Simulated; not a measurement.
System: GdCu$_{5}$, a cell derived from the structure in space group 191 by a strain and random displacements, 12 atoms in the cell.

Theory: r²SCAN, plane waves, PAW datasets (generated hard set).

Cutoff 700 eV; k-mesh 1×3×3 Γ-centred; Fermi–Dirac smearing of 0.15 eV; starting moments Gd1 7, Gd7 7 μB; no spin–orbit coupling.

```yaml
crystal:
  lattice:
    - [-0.16849, 0.00050, 8.07567]
    - [5.10012, -0.01954, -0.10443]
    - [-2.56699, 4.35985, 0.05249]
  atoms:
    - { symbol: Gd, position: [0.80541, 0.81087, 0.06502] }
    - { symbol: Cu, position: [0.05274, 0.36436, 0.58621] }
    - { symbol: Cu, position: [0.80149, 0.52049, 0.41967] }
    - { symbol: Cu, position: [0.04850, 0.86399, 0.56749] }
    - { symbol: Cu, position: [0.80317, 0.17842, 0.72495] }
    - { symbol: Cu, position: [0.05836, 0.32964, 0.06123] }
    - { symbol: Gd, position: [0.31061, 0.84557, 0.06457] }
    - { symbol: Cu, position: [0.54814, 0.33379, 0.57045] }
    - { symbol: Cu, position: [0.30942, 0.53063, 0.41263] }
    - { symbol: Cu, position: [0.54924, 0.81662, 0.55005] }
    - { symbol: Cu, position: [0.30515, 0.17328, 0.73662] }
    - { symbol: Cu, position: [0.54507, 0.32114, 0.05180] }
```
Lattice in Å, positions in fractions of it.

Would the cell expand or shrink if it were free to relax?

The pressure is -0.75 GPa, so at these settings the cell is stretched and would shrink on average; the stress has mixed signs (xx, yy, zz: 0.50, 1.87, -4.61 GPa).

Which atom feels the largest force? Give all forces.

Cu9, 1.240 eV/Å.

```json
{"atom": "Gd1", "Fx (eV/Å)": "1.043", "Fy (eV/Å)": "0.225", "Fz (eV/Å)": "0.001", "moment (μB)": "7.05"}
{"atom": "Cu2", "Fx (eV/Å)": "0.193", "Fy (eV/Å)": "-0.363", "Fz (eV/Å)": "0.255", "moment (μB)": "0.02"}
{"atom": "Cu3", "Fx (eV/Å)": "-0.439", "Fy (eV/Å)": "-0.518", "Fz (eV/Å)": "0.069", "moment (μB)": "0.00"}
{"atom": "Cu4", "Fx (eV/Å)": "-0.646", "Fy (eV/Å)": "-0.296", "Fz (eV/Å)": "0.199", "moment (μB)": "0.02"}
{"atom": "Cu5", "Fx (eV/Å)": "-0.564", "Fy (eV/Å)": "0.139", "Fz (eV/Å)": "-0.289", "moment (μB)": "0.00"}
{"atom": "Cu6", "Fx (eV/Å)": "0.294", "Fy (eV/Å)": "0.692", "Fz (eV/Å)": "-0.238", "moment (μB)": "0.02"}
{"atom": "Gd7", "Fx (eV/Å)": "-0.208", "Fy (eV/Å)": "0.246", "Fz (eV/Å)": "-0.237", "moment (μB)": "7.06"}
{"atom": "Cu8", "Fx (eV/Å)": "0.164", "Fy (eV/Å)": "-0.293", "Fz (eV/Å)": "0.261", "moment (μB)": "0.02"}
{"atom": "Cu9", "Fx (eV/Å)": "-0.547", "Fy (eV/Å)": "-0.424", "Fz (eV/Å)": "-1.029", "moment (μB)": "0.00"}
{"atom": "Cu10", "Fx (eV/Å)": "0.670", "Fy (eV/Å)": "0.425", "Fz (eV/Å)": "0.720", "moment (μB)": "0.02"}
{"atom": "Cu11", "Fx (eV/Å)": "0.038", "Fy (eV/Å)": "-0.237", "Fz (eV/Å)": "-0.335", "moment (μB)": "0.00"}
{"atom": "Cu12", "Fx (eV/Å)": "0.000", "Fy (eV/Å)": "0.404", "Fz (eV/Å)": "0.623", "moment (μB)": "0.02"}
```
Site moments are counted near each atom and needn't add up to the net moment.

What net moment does the cell keep?

14.76 μB per cell.

The stress includes the program's correction for the finite plane-wave basis.

The k-mesh is coarse, so these values belong to this mesh and can lie far from the converged ones. With an open f shell the self-consistent state may not be the lowest one. Potentials made with PBE were used with another functional.
